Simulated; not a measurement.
Method: DFT PBE, scalar-relativistic, plane waves, PAW. Settings: cutoff 420 eV, Γ-centred meshes spaced at most about 0.3 Å⁻¹, and about 0.25 Å⁻¹ or finer for metals (2π included), Gaussian smearing. No spin polarisation.

Temperature and zero-point effects are left out.

Problem. Which of these relaxed structures of LuBr5 is the lowest in energy?
A.

```cif
data_structure
_symmetry_space_group_name_H-M 'P6/mmm'
_symmetry_Int_Tables_number 191
_cell_length_a 5.5768
_cell_length_b 5.5768
_cell_length_c 7.3887
_cell_angle_alpha 90.000
_cell_angle_beta 90.000
_cell_angle_gamma 120.000
_cell_volume 199.01
loop_
_atom_site_label
_atom_site_type_symbol
_atom_site_symmetry_multiplicity
_atom_site_Wyckoff_symbol
_atom_site_fract_x
_atom_site_fract_y
_atom_site_fract_z
_atom_site_occupancy
Lu1 Lu 1 a 0.00000 0.00000 0.00000 1
Br1 Br 2 c 0.33333 0.66667 0.00000 1
Br2 Br 3 g 0.50000 0.00000 0.50000 1
```

B.

```cif
data_structure
_symmetry_space_group_name_H-M 'P-62m'
_symmetry_Int_Tables_number 189
_cell_length_a 10.1603
_cell_length_b 10.1603
_cell_length_c 3.3603
_cell_angle_alpha 90.000
_cell_angle_beta 90.000
_cell_angle_gamma 120.000
_cell_volume 300.42
loop_
_atom_site_label
_atom_site_type_symbol
_atom_site_symmetry_multiplicity
_atom_site_Wyckoff_symbol
_atom_site_fract_x
_atom_site_fract_y
_atom_site_fract_z
_atom_site_occupancy
Lu1 Lu 1 b 0.00000 0.00000 0.50000 1
Br1 Br 3 f 0.00000 0.78825 0.00000 1
Br2 Br 2 d 0.33333 0.66667 0.50000 1
```

C.

```cif
data_structure
_symmetry_space_group_name_H-M 'P3m1'
_symmetry_Int_Tables_number 156
_cell_length_a 5.7719
_cell_length_b 5.7719
_cell_length_c 7.8078
_cell_angle_alpha 90.000
_cell_angle_beta 90.000
_cell_angle_gamma 120.000
_cell_volume 225.27
loop_
_atom_site_label
_atom_site_type_symbol
_atom_site_symmetry_multiplicity
_atom_site_Wyckoff_symbol
_atom_site_fract_x
_atom_site_fract_y
_atom_site_fract_z
_atom_site_occupancy
Lu1 Lu 1 a 0.00000 0.00000 0.39391 1
Br1 Br 1 c 0.66667 0.33333 0.53469 1
Br2 Br 3 d 0.49899 0.50101 0.14803 1
Br3 Br 1 a 0.00000 0.00000 0.71388 1
```

Solution. B. The next of these, C, lies 0.35 eV/atom higher. Forms: B P-62m; C P3m1; A P6/mmm. Counting Br atoms around Lu (those within 1.25 times the shortest such distance or 1.15 times the sum of covalent radii; a plus sign parts nearer from farther groups): B has Lu 6; C has Lu 1+9; A has Lu 6. All come from invented guesses.

Weakly bound directions are ill-defined at this level, which has no dispersion term (P-62m, P3m1, P6/mmm), and this can change margins and order among such cells. Cells relaxed within their symmetry can be saddle points. Some candidate types were left out of the draw beforehand, so a known form may be missing.
